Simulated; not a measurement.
**4 guesses for BaBCl₃ and where they end**

All numbers below come from an electronic-structure code, DFT PBE, scalar-relativistic, plane waves, PAW. Settings: cutoff 420 eV, Γ-centred meshes spaced at most about 0.3 Å⁻¹, and about 0.25 Å⁻¹ or finer for metals (2π included), Gaussian smearing. No spin polarisation in the final relaxations.

Each guess was relaxed in cell and atoms at zero pressure, within the symmetry of its start. Temperature and zero-point effects are left out. Coordination counts Cl atoms around B and Ba (those within 1.25 times the shortest such distance or 1.15 times the sum of covalent radii; the shortest distance is added where it is long for a bond).

```csv
guess,made from,start group,V start (Å³/atom),end group,V end (Å³/atom),coordination at the end,gap on mesh (eV),E over the lowest end (meV/atom)
1,SrSnO3 type,Pm-3m,21.3,Pm-3m (cubic perovskite),23.5,"Ba 12, B 6 from 2.4 Å",0,0
2,La3AlC type,Pm-3m,30.4,Pm-3m (cubic perovskite),42.4,"Ba 6, B 12 from 4.2 Å",0.73,480
3,random cell,P-4m2,18.0,?,?,?,?,?
4,random cell,P6/mmm,31.8,P6/mmm,43.3,"Ba 6, B 12 from 4.5 Å",0,902
```

Guess 3 as it starts:

Space group P-4m2 (No. 115). a = 4.410 Å, b = 4.410 Å, c = 4.618 Å, α = 90.00°, β = 90.00°, γ = 90.00°
```json
{"atom": "Ba", "site": "1a", "symmetry": "-4m2", "x": "0.0000", "y": "0.0000", "z": "0.0000"}
{"atom": "B", "site": "1d", "symmetry": "-4m2", "x": "0.0000", "y": "0.0000", "z": "0.5000"}
{"atom": "Cl", "site": "2g", "symmetry": "2mm.", "x": "0.0000", "y": "0.5000", "z": "0.1912"}
{"atom": "Cl", "site": "1c", "symmetry": "-4m2", "x": "0.5000", "y": "0.5000", "z": "0.5000"}
```

Q: Fill in the missing row: what does this guess relax into, and where does it rank?

A: It ends in space group P-4m2 (No. 115), with a = 4.138 Å, c = 11.823 Å, 40.5 Å³/atom and a gap of 1.83 eV. It lies 0.40 eV/atom over the lowest end, above guess 1 and below guess 2. Counting Cl atoms around B and Ba, this end has Ba 4, B 4 from 2.9 Å and the lowest (guess 1) has Ba 12, B 6 from 2.4 Å.

```yaml
crystal:
  lattice:
    - [4.13796, 0.00000, 0.00000]
    - [0.00000, 4.13796, 0.00000]
    - [0.00000, 0.00000, 11.82273]
  atoms:
    - { symbol: Ba, position: [0.00000, 0.00000, 0.00000] }
    - { symbol: B, position: [0.00000, 0.00000, 0.50000] }
    - { symbol: Cl, position: [0.00000, 0.50000, 0.16628] }
    - { symbol: Cl, position: [0.50000, 0.00000, 0.83372] }
    - { symbol: Cl, position: [0.50000, 0.50000, 0.50000] }
```

The zero of energy is the elements' standard structures at the same level (Cl₂ as a molecule); no fitted shifts are applied.

Q: Is the lowest end bound against the elements?

A: Yes: its formation energy is −0.90 eV/atom. It lies below the elements, which doesn't yet make it stable against other compounds or structures.

Weakly bound directions are ill-defined at this level, which has no dispersion term (P-4m2), and this can change margins and order among such cells. Kohn–Sham gaps at this level usually fall short of measured ones. The zero gap of Pm-3m at 23.5 Å³/atom may come from the functional, which often closes small gaps, or the cell may be a true semimetal. A magnetic state wasn't ruled out in cells without spin, among them P6/mmm. Cells relaxed within their symmetry can be saddle points. A lower structure may well exist outside this small set. Some structure types and database cells were kept out of the candidates from the start, so a known form may be missing.

Timing: 4 of the runs behind this (PBE cell relaxation; inputs of 5 atoms) took 7.4 to 60 s of wall time each, on one thread of Intel Xeon 6975P-C (Granite Rapids). Launch command: `dft run input.yaml --threads 1 --pin off --max-ram 2560MiB --backend cpu --events-out ev --progress --plain --runs-dir out`. The hosts were shared, and the program was a development build.
